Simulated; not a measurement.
Two states of GdTl

```
CELL_PARAMETERS angstrom
0.00068 3.14346 3.14030
3.13137 0.00832 3.13266
3.13764 3.14208 0.00206
ATOMIC_POSITIONS crystal
Gd 0.96919 0.00201 0.01760
Tl 0.52590 0.51061 0.48500
```

Single point with PBE, with U_eff = 6.18 eV on Gd f (all-electron-ortho-atomic projectors). Cutoff 420 eV, PAW datasets, 5×5×5 (shifted by 0.5, 0.5, 0.5 steps) k mesh, fermi-dirac filling (width 0.043 eV).

State A: Gd1 up (collinear spin). State B: no moments (no spin polarisation).

Q: Which state is lower, and how do they differ?

A: State A is lower by 4068.7 meV an atom at zero smearing; in free energy at this smearing B lies +4069.8 meV an atom from A.

```csv
state,free energy (meV/atom),largest moment in a small sphere (μB),net moment (μB/cell),gap on mesh (eV),pressure (GPa),largest force (eV/Å)
A,0.0,7.31,8.12,metal,3.1,0.99
B,4069.8,0.00,0.00,metal,7.7,0.91
```

Origin: a cell with some sites substituted, so it need not be a known compound. Caveats: the k mesh is coarse if the cell is a metal; open f shell without moments.

Timing: of two timed runs behind this (inputs of 2 atoms), the shorter took 37 s of wall time and the longer 45 s, on one thread (processor not recorded). The program was a development build.
